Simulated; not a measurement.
**Single run: ZrGa2**

The command:

```bash
dft run input.yaml --threads 1 --pin off --max-ram 2560MiB --backend cpu --events-out ev --progress --plain --runs-dir out
```

The input file (plane waves):

```yaml
crystal:
  lattice:
    - [0.0, 3.070679, 3.070679]
    - [3.070679, 0.0, 3.070679]
    - [3.070679, 3.070679, 0.0]
  atoms:
    - { symbol: Zr, position: [0.0, 0.0, 0.0] }
    - { symbol: Ga, position: [0.25, 0.25, 0.25] }
    - { symbol: Ga, position: [0.75, 0.75, 0.75] }
  symmetry: { tolerance: 0.0003 }
kpoints:
  mp_grid: { grid: [5, 5, 5], shift: [0.5, 0.5, 0.5] }
magnetization:
  spin_polarized: false
scf:
  occupations: { method: fermi_dirac }
  lower_state_search: standard
  algorithm: direct_min
hamiltonian:
  pseudopotentials: { kind: paw }
  xc: pbe
basis:
  ecutwfc: 420
output:
  forces: true
  stress: true
  eigenvalues: true
```

Origin of the cell: a known structure type with other elements, at an estimated volume, so it need not be a known compound.

The smearing width isn't typed, so it takes its default of 0.1 eV.

Output (shortened):

```
Warning: crystal.symmetry: narrowed to the stabiliser of the k-point mesh — unitary ops 48 → 12; excluded 36 operations that carry a point of the 5×5×5 mesh (shift [0.5, 0.5, 0.5]) off the me […]
Pseudopotentials: kind: paw
Pseudopotential: Zr, paw, valence charge 12, recommended cutoff 420 eV (normal), Zr.paw
Pseudopotential: Ga, paw, valence charge 13, recommended cutoff 420 eV (normal), Ga.paw
Functional definition: PBE
  exchange = pbe_x(kappa = kappa, mu = beta*pi^2/3)
  correlation = pbe_c(beta = beta)
Crystal: 3 atoms, lattice volume = 57.907 Å³
Basis set: ecut = 420 eV, 1139 PW (Γ), exchange–correlation on 60×60×60 points (8 copies of the dense FFT grid, shifted against one another)
Bands: 23, of which v1, the nominal top of the filled ones, is band 19 counted from 1 (18 counted from 0)
Symmetry: 12 space group operations
k-points: 19 of 125
[… 4 lines left out …]
Initial density: superposition of atomic densities (neutral atoms: chi_scale 0, normalization atom), corrected by the library's trained network
Functional: x = pbe(κ = 0.804, μ = 0.219515), c = pbe(β = 0.066725)
SCF iter   1: F=—  HF=-11749.557359 eV  Δρ=2.17e-3  dr2=1.19e-3
SCF iter   2: F=—  HF=-11749.559653 eV  Δρ=4.14e-4  dr2=1.26e-4  defer=1
SCF iter   3: F=—  HF=-11749.559633 eV  Δρ=2.24e-4  dr2=1.74e-5
SCF iter   4: F=—  HF=-11749.559615 eV  Δρ=4.23e-5  dr2=2.07e-6
SCF iter   5: F=-11749.559615 eV  HF=-11749.559615 eV  Δρ=7.20e-6  dr2=1.60e-8
eigensolver tolerance schedule calibrated: the retry pair's looser diagonalisation under-reported the residual by θ = 0.38 (0.16/decade); ethr = c·dr2/N_el runs at the constant in force after […]
SCF 1 converged in 5 iterations: F = -11749.559615 eV  dr2 = 1.60e-8
SCF converged after 5 iterations
Stability not checked: this state was not tested for a lower state beside it, because a direct minimisation reached the state, and no test of it is asked (direct_minimisation; see scf.lower_state_search)
Free energy (F): -11749.559615 eV
Harris-Foulkes:  -11749.559615 eV  (|F-HF|=5.80e-8)
Internal energy: -11749.504792 eV  (E = F + TS)
E sigma→0 (E₀):  -11749.532204 eV
Entropy (-TS):   -0.054822 eV (-18.274 meV/atom)
Fermi energy:    11.808630 eV
--- Per-component energies (eV) ---
  E_band       = -142.235832
  E_kinetic    = 570.673022
  E_local      = -4378.265100  (includes V_loc(G=0)·N_el)
  E_nonlocal   = 923.627813
  E_hartree    = 1970.962958
  E_xc         = -303.916554
  E_vxc        = -312.051619  (∫ρ·V_xc dr)
  E_paw        = -6923.340776  (= ΣΔE_a)
  E_vpaw       = -888.137307  (= ΣTr[D̂ρ^β])
  E_aug_tail   = -0.000205  (compensation charges beyond the density's cutoff)
  E_ewald      = -3609.245951
  E_smearing   = -0.054822  (= −TS)
  Σ components = -11749.559615   (vs F -11749.559615, Δ=0.00e0)
--- Forces (eV/Å), atoms counted from 1 ---
  atom   1  Zr     0.000000    -0.000000     0.000000
  atom   2  Ga     0.019955     0.019955     0.019955
  atom   3  Ga    -0.019955    -0.019955    -0.019955
  max |Σ_I F_I| component: 1.04e-17 eV/Å
--- Stress (GPa, compression-positive) ---
       12.695729      -0.062248      -0.062248
       -0.062248      12.695729      -0.062248
       -0.062248      -0.062248      12.695729
  P = ⅓ Tr σ = 12.6957 GPa (126.957 kbar)
```

Caveats: no moments, though an odd count or open d shells may carry them; the k mesh is coarse if the cell is a metal; the k mesh keeps only part of the crystal's symmetry.

It ran for 3.2 s of wall time on 1 CPU thread(s) of a shared host, from the program's own first density.
